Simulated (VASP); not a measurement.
# YN in VASP: one cell, several levels of theory, part 2 of 2

VASP 6.6.1, plane waves, PAW.

## Step 3: Single point with r2SCAN

Contents of INCAR:

```
ENCUT = 520.000000
SIGMA = 0.020000
EDIFF = 1.00e-07
ALGO = Normal
METAGGA = R2SCAN
PREC = Accurate
IBRION = -1
ISIF = 2
ISMEAR = -1
NBANDS = 15
NELM = 120
NSW = 0
LASPH = .TRUE.
LCHARG = .TRUE.
LELF = .TRUE.
LWAVE = .FALSE.
LREAL = .FALSE.
```

Contents of KPOINTS:

```
KPOINTS created by Atomic Simulation Environment
0
Gamma
10 10 10
0 0 0
```

Contents of KPOINTS_OPT:

```
special points
7
Reciprocal
0.0000000000 0.0000000000 0.0000000000 1
0.5000000000 0.0000000000 0.5000000000 1
0.6250000000 0.2500000000 0.6250000000 1
0.3750000000 0.3750000000 0.7500000000 1
0.5000000000 0.5000000000 0.5000000000 1
0.5000000000 0.2500000000 0.7500000000 1
0.0000000000 0.5000000000 0.5000000000 1
```

Contents of POSCAR:

```
Y  N
 1.0000000000000000
    -0.0961245424000000    2.4498455259999998    2.4498455259999998
     2.4498455259999998   -0.0961245424000000    2.4498455259999998
     2.4498455259999998    2.4498455259999998   -0.0961245424000000
 Y   N
   1   1
Cartesian
  0.0000000000000000  0.0000000000000000  0.0000000000000000
  2.4017832548000002  2.4017832548000002  2.4017832548000002
```

On the command line:

```
$ mpirun -np 1 vasp_std
```

Standard output, without the iteration lines:

```text
POSCAR found type information on POSCAR Y N
 POSCAR found :  2 types and       2 ions
 -----------------------------------------------------------------------------
|                                                                             |
|                                                                             |
|     You enforced a specific xc type in the INCAR file but a different       |
|     I HOPE YOU KNOW WHAT YOU ARE DOING!                                     |
|                                                                             |
 -----------------------------------------------------------------------------

 LDA part: xc-table for (None), standard interpolation
 POSCAR, INCAR and KPOINTS ok, starting setup
 FFT: planning ... GRIDC
 FFT: planning ... GRID_SOFT
 FFT: planning ... GRID
 WAVECAR not read
 entering main loop
 Start KPOINTS_OPT (optional k-point list driver)
k-point batch [1-7\7]
```

OSZICAR:

```text
N       E                     dE             d eps       ncg     rms          rms(c)
DAV:   1     0.323157429047E+02    0.32316E+02   -0.85766E+03  3488   0.109E+03
DAV:   2    -0.384603462550E+02   -0.70776E+02   -0.64916E+02  4772   0.230E+02
DAV:   3    -0.415142141305E+02   -0.30539E+01   -0.30317E+01  4568   0.405E+01
DAV:   4    -0.415596924556E+02   -0.45478E-01   -0.45468E-01  3914   0.493E+00
DAV:   5    -0.415602886464E+02   -0.59619E-03   -0.59618E-03  4447   0.471E-01    0.282E+01
DAV:   6    -0.331428627207E+02    0.84174E+01   -0.63061E+00  4208   0.219E+01    0.288E+01
DAV:   7    -0.333203094651E+02   -0.17745E+00   -0.40202E-01  4187   0.560E+00    0.195E+01
DAV:   8    -0.333419228059E+02   -0.21613E-01   -0.16497E-01  4623   0.369E+00    0.284E+00
DAV:   9    -0.333381644152E+02    0.37584E-02   -0.19738E-02  4341   0.114E+00    0.894E-01
DAV:  10    -0.333383037764E+02   -0.13936E-03   -0.12400E-03  4123   0.395E-01    0.191E-01
DAV:  11    -0.333383341134E+02   -0.30337E-04   -0.17834E-04  4272   0.135E-01    0.824E-02
DAV:  12    -0.333383384475E+02   -0.43342E-05   -0.44882E-05  4229   0.723E-02    0.244E-02
DAV:  13    -0.333383394188E+02   -0.97132E-06   -0.59198E-06  4188   0.220E-02    0.735E-03
DAV:  14    -0.333383393718E+02    0.46997E-07   -0.25998E-07  4572   0.365E-03
   1 F= -.33338339E+02 E0= -.33338339E+02  d E =-.751586E-08
       N       E                     dE             ncg
DAV:   1     0.194105765693E+04   -0.47905E+04      210
DAV:   2     0.148610140149E+04   -0.45496E+03      287
DAV:   3     0.146776783507E+04   -0.18334E+02      260
DAV:   4     0.146735417364E+04   -0.41366E+00      246
DAV:   5     0.146735044094E+04   -0.37327E-02      252
DAV:   6     0.146735038148E+04   -0.59463E-04      267
DAV:   7     0.146735038056E+04   -0.91964E-06      259
DAV:   8     0.146735038054E+04   -0.18406E-07      205
```

OUTCAR, selected sections:

```text
k-points           NKPTS =    116   k-points in BZ     NKDIM =    116   number of bands    NBANDS=     15

   NELECT =      16.0000    total number of electrons

   dimension x,y,z NGX =    28 NGY =   28 NGZ =   28
   dimension x,y,z NGXF=    56 NGYF=   56 NGZF=   56

  energy-cutoff  :      520.00
  volume of cell :       31.14
      direct lattice vectors                 reciprocal lattice vectors
    -0.096124542  2.449845526  2.449845526    -0.192458846  0.200318749  0.200318749
     2.449845526 -0.096124542  2.449845526     0.200318749 -0.192458846  0.200318749
     2.449845526  2.449845526 -0.096124542     0.200318749  0.200318749 -0.192458846

 k-points in reciprocal lattice and weights: KPOINTS created by Atomic Simulation Env
   0.00000000  0.00000000  0.00000000       0.001
   0.10000000  0.00000000  0.00000000       0.006
   0.20000000  0.00000000  0.00000000       0.006
   0.30000000 -0.00000000 -0.00000000       0.006
   0.40000000  0.00000000 -0.00000000       0.006
   0.50000000  0.00000000 -0.00000000       0.003
   0.10000000  0.10000000 -0.00000000       0.006
   0.20000000  0.10000000 -0.00000000       0.012
[... 108 more k-points ...]

 E-fermi :   4.0671

 k-point     1 :       0.0000    0.0000    0.0000
  band No.  band energies     occupation
      1     -38.8320      2.00000
      2     -17.8584      2.00000
      3     -17.8584      2.00000
      4     -17.8546      2.00000
      5      -9.8436      2.00000
      6       3.5846      2.00000
      7       3.5846      2.00000
      8       3.8298      1.99999
      9       6.8534      0.00000
     10       6.8534      0.00000
     11       7.3271      0.00000
     12       8.2124      0.00000
     13       9.0253      0.00000
     14       9.0253      0.00000
     15      15.0880      0.00000

 k-point     2 :       0.1000    0.0000    0.0000
  band No.  band energies     occupation
      1     -38.8238      2.00000
      2     -17.9542      2.00000
      3     -17.8625      2.00000
      4     -17.8619      2.00000
      5      -9.6998      2.00000
      6       3.0100      2.00000
      7       3.2640      2.00000
      8       3.5255      2.00000
      9       7.0209      0.00000
     10       7.0950      0.00000
     11       7.6262      0.00000
     12       8.6417      0.00000
     13       9.4773      0.00000
     14       9.4802      0.00000
     15      15.6377      0.00000

 k-point     3 :       0.2000    0.0000    0.0000
  band No.  band energies     occupation
      1     -38.8023      2.00000
      2     -18.1945      2.00000
      3     -17.8813      2.00000
      4     -17.8711      2.00000
      5      -9.3286      2.00000
      6       1.8707      2.00000
      7       2.6067      2.00000
      8       2.9291      2.00000
      9       7.3763      0.00000
     10       7.6992      0.00000
     11       8.2198      0.00000
     12       9.7540      0.00000
     13      10.5790      0.00000
     14      10.6017      0.00000
     15      16.9076      0.00000

 k-point     4 :       0.3000   -0.0000   -0.0000
  band No.  band energies     occupation
      1     -38.7754      2.00000
      2     -18.4712      2.00000
      3     -17.9045      2.00000
      4     -17.8824      2.00000
      5      -8.8735      2.00000
      6       0.7908      2.00000
      7       1.9857      2.00000
      8       2.3631      2.00000
      9       7.9405      0.00000
     10       8.5206      0.00000
     11       9.0641      0.00000
     12      10.8339      0.00000
     13      11.8966      0.00000
     14      11.9610      0.00000
     15      17.4812      0.00000

 k-point     5 :       0.4000    0.0000   -0.0000
  band No.  band energies     occupation
      1     -38.7536      2.00000
      2     -18.6815      2.00000
      3     -17.9230      2.00000
      4     -17.8915      2.00000
      5      -8.5011      2.00000
      6       0.0378      2.00000
      7       1.5698      2.00000
      8       1.9829      2.00000
      9       8.7262      0.00000
     10       9.3354      0.00000
     11       9.9639      0.00000
     12      11.1307      0.00000
     13      13.0721      0.00000
     14      13.1758      0.00000
     15      17.2060      0.00000

 k-point     6 :       0.5000    0.0000   -0.0000
  band No.  band energies     occupation
      1     -38.7452      2.00000
      2     -18.7590      2.00000
      3     -17.9301      2.00000
      4     -17.8949      2.00000
      5      -8.3563      2.00000
      6      -0.2337      2.00000
      7       1.4253      2.00000
      8       1.8506      2.00000
      9       9.2615      0.00000
     10       9.7089      0.00000
     11      10.6215      0.00000
     12      10.6343      0.00000
     13      13.6199      0.00000
     14      13.7465      0.00000
     15      17.2534      0.00000

 k-point     7 :       0.1000    0.1000   -0.0000
  band No.  band energies     occupation
      1     -38.8203      2.00000
      2     -17.9529      2.00000
      3     -17.8857      2.00000
      4     -17.8787      2.00000
      5      -9.6618      2.00000
      6       2.6460      2.00000
      7       3.3928      2.00000
      8       3.5909      2.00000
      9       6.6309      0.00000
     10       7.4394      0.00000
     11       7.7756      0.00000
     12       8.5395      0.00000
     13       9.1539      0.00000
     14      10.2341      0.00000
     15      15.8832      0.00000

 k-point     8 :       0.2000    0.1000   -0.0000
  band No.  band energies     occupation
      1     -38.8026      2.00000
      2     -18.1346      2.00000
      3     -17.9042      2.00000
      4     -17.8911      2.00000
      5      -9.3987      2.00000
      6       1.8329      2.00000
      7       2.8951      2.00000
      8       3.2586      2.00000
      9       6.5964      0.00000
     10       8.0117      0.00000
     11       8.4084      0.00000
     12       9.1606      0.00000
     13       9.7258      0.00000
     14      11.4487      0.00000
     15      16.9743      0.00000

 k-point     9 :       0.3000    0.1000   -0.0000
  band No.  band energies     occupation
      1     -38.7773      2.00000
      2     -18.3903      2.00000
      3     -17.9293      2.00000
      4     -17.9009      2.00000
      5      -9.0184      2.00000
      6       1.0122      2.00000
      7       2.1889      2.00000
      8       2.7222      2.00000
      9       6.9641      0.00000
     10       8.7366      0.00000
     11       9.2903      0.00000
     12      10.2254      0.00000
     13      10.8652      0.00000
     14      12.6195      0.00000
     15      17.7881      0.00000

 k-point    10 :       0.4000    0.1000   -0.0000
  band No.  band energies     occupation
      1     -38.7540      2.00000
      2     -18.6090      2.00000
      3     -17.9492      2.00000
      4     -17.9173      2.00000
      5      -8.6629      2.00000
      6       0.3451      2.00000
      7       1.6994      2.00000
      8       2.2387      2.00000
      9       7.6500      0.00000
     10       9.4470      0.00000
     11      10.2839      0.00000
     12      10.9842      0.00000
     13      12.1665      0.00000
     14      13.4264      0.00000
     15      17.2068      0.00000

 k-point    11 :       0.5000    0.1000   -0.0000
  band No.  band energies     occupation
      1     -38.7418      2.00000
      2     -18.7179      2.00000
      3     -17.9660      2.00000
      4     -17.9244      2.00000
      5      -8.4621      2.00000
      6      -0.0095      2.00000
      7       1.5187      2.00000
      8       1.9472      2.00000
      9       8.5611      0.00000
     10       9.5816      0.00000
     11      10.5914      0.00000
     12      11.3072      0.00000
     13      13.2982      0.00000
     14      13.7588      0.00000
     15      16.8123      0.00000

 k-point    12 :      -0.4000    0.1000    0.0000
  band No.  band energies     occupation
      1     -38.7455      2.00000
      2     -18.6849      2.00000
      3     -17.9781      2.00000
      4     -17.9139      2.00000
      5      -8.4941      2.00000
      6       0.0541      2.00000
      7       1.6212      2.00000
      8       1.9164      2.00000
      9       8.8988      0.00000
     10       9.3589      0.00000
     11       9.8668      0.00000
     12      11.4592      0.00000
     13      13.2344      0.00000
     14      13.6312      0.00000
     15      16.8782      0.00000

[... the tables of k-points 13 to 116 left out ...]

  Total       -1.7535515     -1.7535515     -1.7535515      0.8750194      0.8750194      0.8750194
  in kB      -90.2316086    -90.2316086    -90.2316086     45.0254305     45.0254305     45.0254305
  external PRESSURE =     -90.2316086 kB  Pullay stress =       0.0000000 kB

 POSITION                                       TOTAL-FORCE (eV/Angst)
 -----------------------------------------------------------------------------------
      0.00000      0.00000      0.00000         0.000000     -0.000000     -0.000000
      2.40178      2.40178      2.40178        -0.000000      0.000000      0.000000
 -----------------------------------------------------------------------------------
    total drift:                                0.000000      0.000000      0.000000

  FREE ENERGIE OF THE ION-ELECTRON SYSTEM (eV)
  ---------------------------------------------------
  free  energy   TOTEN  =       -33.3383393718 eV

  energy  without entropy=      -33.3383393643  energy(sigma->0) =      -33.33833937
```

Hardware: 1 MPI rank of Intel Xeon Platinum 8488C, shared host.

The levels at the points of KPOINTS_OPT are read from vasprun.xml.

Band energies at the special points (eV, zero at the top of v, the last band that the electrons fill by count):

```csv
point,v−1,v,c,c+1
Γ,-0.25,0.00,3.02,3.02
X,-0.74,-0.50,0.50,6.69
U,-1.83,-1.61,2.75,6.13
K,-1.83,-1.61,2.75,6.13
L,-2.55,-2.55,5.85,6.62
W,-1.81,-1.67,4.05,4.17
```

The r2SCAN gap is 0.50 eV and indirect (Γ to (0.50, 0.50, 0.00)), with 1.00 eV as the least direct one. Pressure: -9.02 GPa; the forces vanish within 0.01 eV/Å.

## Step 4: What came out

What follows sums up all 2 parts.

```
 level  gap (eV)  pressure (GPa)  unnamed: gap (eV)  unnamed: pressure (GPa)
   PBE      0.11           -7.80              0.11                   -7.67
r2SCAN      0.50           -9.02              0.48                   -9.02
```

**Reading.** The gap runs from 0.11 eV (PBE) to 0.50 eV (r2SCAN). At this one volume the pressure spans -9.0 GPa (r2SCAN) to -7.8 GPa (PBE): PBE wants the largest cell and r2SCAN the smallest. The two programs agree on the gap within 0.02 eV, far less than the spread between functionals. Each program uses its own PAW datasets and cutoff.

Wall-clock times with 2 atoms in the input: PBE single point, 63 s; r2SCAN single point, 3.4 min. They ran on one MPI rank of Intel Xeon Platinum 8488C. This isn't a like-for-like benchmark. The machines were shared, so the times are rough.
